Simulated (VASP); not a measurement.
Set up this calculation in VASP 6.6.1, as the native input.

```yaml
Task: relaxation of cell and atoms
Functional: PBE
Potentials_or_basis: VASP PAW PBE potentials, release 64 (W_sv, O)
Cutoff: 600 eV
k_mesh: 16 × 16 × 9
Occupations: fermi-dirac, width 0.08 eV
Spin: no spin polarisation
Dipole_correction: no
Further_INCAR_settings: ALGO = Fast; EDIFF = 1e-06; IBRION = 2; EDIFFG = -0.005; NSW = 100; ISIF = 3
```

The structure of WO2 lies in POSCAR:

```
WO2
1.0
    2.8878374627      0.0000000000      0.0000000000
   -1.4439187314      2.5009406047      0.0000000000
    0.0000000000      0.0000000000      4.6205399404
W O
1 2
Direct
    0.0000000000      0.0000000000      0.0000000000
    0.3333333333      0.6666666667      0.2500000000
    0.6666666667      0.3333333333      0.7500000000
```

The cell comes from a database or a generator and needn't be the stable form of this composition.

The cell isn't the ideal one: cell and atoms relaxed from a first guess.

One way to write it, as run:

INCAR

```
  ALGO = Fast
  EDIFF = 1E-6
  EDIFFG = -0.005
  ENCUT = 600
  GGA = PE
  IBRION = 2
  ISIF = 3
  ISMEAR = -1
  LASPH = T
  LCHARG = F
  LREAL = F
  LWAVE = F
  NELM = 100
  NSW = 100
  PREC = Accurate
  SIGMA = 0.08
```

KPOINTS

```
k-points
0
Gamma
  16 16 9
```

Potentials or basis: VASP PAW PBE potentials, release 64 (W_sv, O).

Run with:

```bash
$ cat potpaw_PBE.64/W_sv/POTCAR potpaw_PBE.64/O/POTCAR > POTCAR
$ mpirun -np 1 vasp_std > vasp.out
```

Results of the run:

```yaml
Relaxed_volume: 13.13 Å³/atom
Relaxed_cell: a = 2.912 Å, b = 2.912 Å, c = 5.364 Å, α = 90.00°, β = 90.00°, γ = 120.00°
Space_group_after_relaxing_to_0.05_Å: P-3m1 (No. 164)
Energy_gained_by_relaxing: 51.9 meV/atom
Ionic_steps: 36
Pressure_after_relaxing: 0.0 GPa
Band_gap_on_the_k_mesh: none (metal or under the smearing width)
```

Caveat: the volume moved by over 15 % at a fixed basis, so the end points are rough.

It took 14 min on 1 thread of Intel(R) Xeon(R) 6975P-C (Granite Rapids), on a shared host, peak memory 0.31 GiB.
